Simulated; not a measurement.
An input:

```yaml
crystal:
  lattice:
    - [-3.5167127741, 3.5169383859, 1.443393413]
    - [3.5169383859, -3.5167127741, 1.443393413]
    - [1.8398049443, 1.8398049443, -1.4429802046]
  atoms:
    - { symbol: Ta, position: [0.9999557298, 4.42702e-05, 1.0] }
    - { symbol: Ta, position: [0.7500442702, 0.2499557298, 0.5] }
hamiltonian:
  xc: pbe
  pseudopotentials:
    kind: paw
    paw:
      Ta: "pseudopotentials/Ta.paw"
basis:
  ecutwfc: 420
  fft_grid_basis: typed
kpoints:
  mp_grid: { grid: [21, 21, 20], shift: [0, 0, 0] }
magnetization:
  spin_polarized: false
scf:
  occupations: { method: fermi_dirac, width: 0.1 }
```

Output

```
Engine: dft, x86_64-unknown-linux-gnu
Pseudopotentials: kind: paw
Pseudopotential: Ta, paw, valence charge 13, recommended cutoff 420 eV (normal) 
Functional definition: PBE
  parameter kappa = 0.804
  parameter beta = 0.06672455060314922
  exchange = pbe_x(kappa = kappa, mu = beta*pi^2/3)
  correlation = pbe_c(beta = beta)
Crystal: 2 atoms, lattice volume = 37.359 Å³
Basis set: ecut = 420 eV, 725 PW (Γ)
Bands: 17, of which v1, the nominal top of the filled ones, is band 13 counted from 1 (12 counted from 0)
Symmetry: 4 space group operations
Space group: C2/c (ITA 15), of the structure as read, at distance tolerance 3.3e-5 Å
k-points: 2321 of 8820
Non-local potential: Ta, projectors of the file, l = 0: 3, l = 1: 2, l = 2: 2, l = 3: 1
PAW form: soft (Blöchl's): semilocal exchange-correlation on the pseudo side does not see the compensation charge
PAW one-centre angular grid: Ta, 590 points (default); XC on 64 Gauss nodes
Initial density: superposition of atomic densities (neutral atoms: chi_scale 0, normalization atom), corrected by the library's trained network
Initial wavefunctions: pseudopotential atomic-orbital guess
Functional: x = pbe(κ = 0.804, μ = 0.2195149727645171), c = pbe(β = 0.06672455060314922)
SCF iter   1: F=—  HF=-19864.278180 eV  |F-HF|=—  |Δ(HF+E_count)|=         —  Δρ=5.43e-3  dr2=5.37e-3  ethr=1.77e-3  ⟨swp⟩=5.1  Hψ=173669  notcnv=0
SCF iter   2: F=—  HF=-19864.278286 eV  |F-HF|=—  |Δ(HF+E_count)|=   1.06e-4  Δρ=3.28e-3  dr2=2.27e-3  ethr=2.07e-5  ⟨swp⟩=1.7  Hψ=64526  notcnv=0
SCF iter   3: F=—  HF=-19864.278157 eV  |F-HF|=—  |Δ(HF+E_count)|=   1.30e-4  Δρ=3.87e-4  dr2=2.60e-5  ethr=8.72e-6  ⟨swp⟩=2.0  Hψ=45036  notcnv=0
SCF iter   4: F=—  HF=-19864.278152 eV  |F-HF|=—  |Δ(HF+E_count)|=   4.21e-6  Δρ=1.50e-4  dr2=3.82e-6  ethr=1.00e-7  ⟨swp⟩=2.6  Hψ=66080  notcnv=0
iter 5 did not close the SCF: its close was put off for the readings that it lacked (scf_convergence_deferred on its scf_iter line)
SCF iter   5: F=-19864.278152 eV  HF=-19864.278152 eV  |F-HF|=1.24e-8  |Δ(HF+E_count)|=   3.53e-8  Δρ=1.74e-5  dr2=4.32e-8  ethr=1.47e-8  ⟨swp⟩=2.0  Hψ=68233  notcnv=0
SCF iter   6: F=-19864.278152 eV  HF=-19864.278152 eV  |F-HF|=1.33e-9  |Δ(HF+E_count)|=   1.79e-8  Δρ=4.34e-6  dr2=3.75e-9  ethr=1.66e-10  ⟨swp⟩=1.0  Hψ=103879  notcnv=0
SCF 1 converged in 6 iterations: F = -19864.278152 eV  dr2 = 3.75e-9
SCF converged after 6 iterations
Free energy (F): -19864.278152 eV
Harris-Foulkes:  -19864.278152 eV  (|F-HF|=1.33e-9)
Internal energy: -19864.205198 eV  (E = F + TS)
E sigma→0 (E₀):  -19864.241675 eV
Entropy (-TS):   -0.072955 eV (-36.477 meV/atom)
Fermi energy:    18.100599 eV
--- Per-component energies (eV) ---
  E_band       = -226.886782
  E_kinetic    = 730.358932
  E_local      = -1143.534533  (includes V_loc(G=0)·N_el)
  E_nonlocal   = 29.141191
  E_hartree    = 394.977175
  E_xc         = -436.317616
  E_vxc        = -407.283818  (∫ρ·V_xc dr)
  E_paw        = -16792.967580  (= ΣΔE_a)
  E_vpaw       = -225.521397  (= ΣTr[D̂ρ^β])
  E_aug_tail   = 0.000278  (compensation charges beyond the density's cutoff)
  E_ewald      = -2645.863045
  E_smearing   = -0.072955  (= −TS)
  E_closure    = 0.000000  (closes the sum)
  Σ components = -19864.278152   (vs F -19864.278152, Δ=0.00e0)
```

Launched by

```sh
dft run input.yaml --threads 1 --pin off --max-ram 3584MiB --backend cpu --events-out ev --progress --plain --runs-dir out
```

On 1 thread of Intel(R) Xeon(R) Platinum 8259CL CPU @ 2.50GHz (Skylake/Cascade Lake) (shared host) this took about 72 s of wall time and 72 s of CPU time.
